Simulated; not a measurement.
TiO₂ on the sites of the cubic fluorite structure (relaxed group Fm-3m) at its r2SCAN geometry, run at 2 levels of theory. Values at 0 K without nuclear motion; spin polarisation is off, and the phase may be a hypothetical one.

The r2SCAN input:
```yaml
crystal:
  lattice:
    - [0.0, 2.3968295068, 2.3968295068]
    - [2.3968295068, 0.0, 2.3968295068]
    - [2.3968295068, 2.3968295068, 0.0]
  atoms:
    - { symbol: Ti, position: [0.0, 0.0, 0.0] }
    - { symbol: O, position: [0.75, 0.75, 0.75] }
    - { symbol: O, position: [0.25, 0.25, 0.25] }
kpoints:
  mp_grid: { grid: [10, 10, 10] }
  band_path:
    path:
      - [0.0, 0.0, 0.0]
      - [0.5, 0.0, 0.5]
      - [0.625, 0.25, 0.625]
      - [0.375, 0.375, 0.75]
      - [0.5, 0.5, 0.5]
      - [0.5, 0.25, 0.75]
      - [0.0, 0.5, 0.5]
    npoints: 1
hamiltonian:
  xc: r2scan
scf:
  occupations: { method: fixed }
  n_extra_bands: 4
output:
  forces: true
  stress: true
  eigenvalues: true
  write_density: true
  write_potential: true
  elf: true
  volumetric_format: npy
```

Main results, then, where recorded, the levels near the gap in eV from the Fermi energy (columns number the bands from 0), one row a point of the path (Γ, X, U, K, L, W, X):
```
Crystal: 3 atoms, lattice volume = 27.539 Å³
Symmetry: 48 space group operations
Space group: Fm-3m (ITA 225)
```
```
Basis set: ecut = 500 eV, 725 PW (Γ)
k-points: 47 of 1000
SCF converged after 8 iterations
Free energy (F): -3645.479636 eV
Fermi energy:    11.959039 eV
--- Stress (GPa, compression-positive) ---
        0.012693       0.000000       0.000000
        0.000000       0.012693       0.000000
        0.000000       0.000000       0.012693
  P = ⅓ Tr σ = 0.0127 GPa (0.127 kbar)
```
```tsv
band_8	band_9	band_10	band_11	band_12	band_13	band_14
-6.178	-0.910	-0.910	-0.910	1.508	1.508	5.722
-4.763	-2.147	-2.147	0.000	2.205	2.209	3.193
-4.508	-2.882	-1.964	-0.461	2.213	2.337	3.497
-4.508	-2.882	-1.964	-0.461	2.213	2.337	3.497
-3.483	-3.362	-2.617	-2.617	1.823	1.823	3.159
-3.449	-3.449	-2.011	-0.257	2.240	2.562	3.579
-4.763	-2.147	-2.147	0.000	2.205	2.209	3.193
```

The r2SCAN gap is indirect, 1.51 eV (X to Γ), below the direct gap of 2.21 eV at X.

Question: In the first input these blocks are replaced (the band path and keys that only write files left aside):
```yaml
kpoints:
  mp_grid: { grid: [6, 6, 6] }
hamiltonian:
  xc: hse06
```
What comes out?

Answer:
```
Basis set: ecut = 420 eV, 537 PW (Γ)
k-points: 16 of 216
Exchange kernel: α = 0.2500, screened, ω = 0.2079 Å⁻¹, Wigner–Seitz truncation, v(0) = 1044.5133 eV·Å³, q-mesh 6×6×6
hybrid outer 1: dexx = +2.636e-2 eV, tail = 8.22e-5 eV
hybrid outer 2: dexx = +2.851e-6 eV, tail = 5.71e-8 eV, Δε = 1.85e-3 eV
hybrid SCF converged: 2 outer / 10 inner (+4 warm-up)
Free energy (F): -3637.038156 eV
Fermi energy:    11.458457 eV
--- Stress (GPa, compression-positive) ---
       -3.949668       0.000000       0.000000
        0.000000      -3.949668       0.000000
        0.000000       0.000000      -3.949668
  P = ⅓ Tr σ = -3.9497 GPa (-39.497 kbar)
```
```tsv
band_8	band_9	band_10	band_11	band_12	band_13	band_14
-6.658	-1.003	-1.003	-1.003	2.630	2.630	6.962
-5.164	-2.338	-2.338	0.000	3.354	3.486	4.233
-4.877	-3.132	-2.161	-0.485	3.355	3.603	4.600
-4.877	-3.132	-2.161	-0.485	3.355	3.603	4.600
-3.739	-3.720	-2.864	-2.864	2.970	2.970	4.212
-3.759	-3.759	-2.194	-0.270	3.492	3.791	4.635
-5.164	-2.338	-2.338	0.000	3.354	3.486	4.233
```
The HSE06 gap is indirect, 2.63 eV (X to Γ), below the direct gap of 3.35 eV at X. At this geometry HSE06 finds -3.9 GPa, compression counted positive: its own equilibrium volume is smaller. (The program warns that its thresholds are loose for a hybrid's stress.)

Small level splittings and stresses of the hybrids carry the error of their coarser meshes.

Totals of different functionals can't be compared.

The meshes of the hybrids are coarse, so their gaps aren't converged to the digits shown.

Cost: 5 timed runs behind this (inputs of 3 atoms) needed 1.3 to 24 s of wall time each (median 2.4 s), on 2 threads of AMD EPYC 7R13 (Zen 3), plus one NVIDIA H100 GPU for one of the runs. Of these: r2SCAN single point, 2.4 s on 2 threads; r2SCAN relaxation, 5.6 s on 2 threads; HSE06 single point, 24 s on one NVIDIA H100 GPU, with 2 threads. The times give a sense of scale, and aren't a controlled comparison. The hosts were shared with other jobs. The program was a development build.
